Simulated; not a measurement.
# AgNbO3: the cell at several levels of theory

An exercise on one series of results from a longer session: the logs are not shown, and one member is left open.

Code: an electronic-structure code. PAW datasets, plane waves, zero pressure. Note: simulated data, non-magnetic, for a generated structure that need not be the stable one.

**The cell**

This is the cell as the run starts from it, not yet at rest; its lengths are not the crystal's.

The symmetry is Pm-3m (No. 221, cubic); a = 4.431 Å in the conventional setting, 17.39 Å³ an atom. Ag has 12 O at 3.13 Å; Nb has 6 O at 2.22 Å; O has 2 Nb at 2.22 Å and 4 Ag at 3.13 Å.

The structure in full:

```cif
data_structure
_symmetry_space_group_name_H-M 'Pm-3m'
_symmetry_Int_Tables_number 221
_cell_length_a 4.4306
_cell_length_b 4.4306
_cell_length_c 4.4306
_cell_angle_alpha 90.000
_cell_angle_beta 90.000
_cell_angle_gamma 90.000
_cell_volume 86.97
loop_
_atom_site_label
_atom_site_type_symbol
_atom_site_symmetry_multiplicity
_atom_site_Wyckoff_symbol
_atom_site_fract_x
_atom_site_fract_y
_atom_site_fract_z
_atom_site_occupancy
Ag1 Ag 1 a 0.00000 0.00000 0.00000 1
Nb1 Nb 1 b 0.50000 0.50000 0.50000 1
O1 O 3 c 0.50000 0.50000 0.00000 1
```

The first run:

input.yaml reads:

```yaml
crystal:
  lattice:
    - [4.43058752, 0.0, 0.0]
    - [0.0, 4.43058752, 0.0]
    - [0.0, 0.0, 4.43058752]
  atoms:
    - { symbol: Ag, position: [0.0, 0.0, 0.0] }
    - { symbol: Nb, position: [0.5, 0.5, 0.5] }
    - { symbol: O, position: [0.5, 0.5, 0.0] }
    - { symbol: O, position: [0.5, 0.0, 0.5] }
    - { symbol: O, position: [0.0, 0.5, 0.5] }
kpoints:
  mp_grid: { grid: [6, 6, 6] }
hamiltonian:
  xc: pbe
scf:
  occupations: { method: fermi_dirac, width: 0.02 }
relax:
  f_tol: 0.005
  cell: {}
```

Run with:

```
$ dft run input.yaml --threads 2 --pin off --max-ram 20275MiB --backend cpu --events-out ev --progress --plain --runs-dir out
```

Among the steps run: Relaxation with PBE; Relaxation with r2SCAN; PBEsol: cell and atoms; LDA: cell and atoms.

One table of the session follows, with a row left open; its other results are not shown here.

It belongs to the step «The cells side by side». 

```
 level  a (Å)  volume (Å³/atom)
   PBE  3.992            12.727
r2SCAN  3.961            12.434
PBEsol  3.950            12.325
   LDA      ?                 ?
```

Estimate the missing values for LDA.

As computed: a (Å): 3.918; volume (Å³/atom): 12.029. In the column «a (Å)» it is the lowest.

LDA gives the smallest cell and PBE the largest; they differ by 5.8 % in volume, a mean of 1.9 % in length.

Wall times with 5 atoms in the input: LDA relaxation, 4.8 s; PBEsol relaxation, 5.2 s; r2SCAN relaxation, 7.2 s; PBE relaxation, 7.8 s. They ran on 2 threads of AMD EPYC 7R13 (Zen 3). This isn't a like-for-like benchmark. The hosts were shared, and the program was a development build.
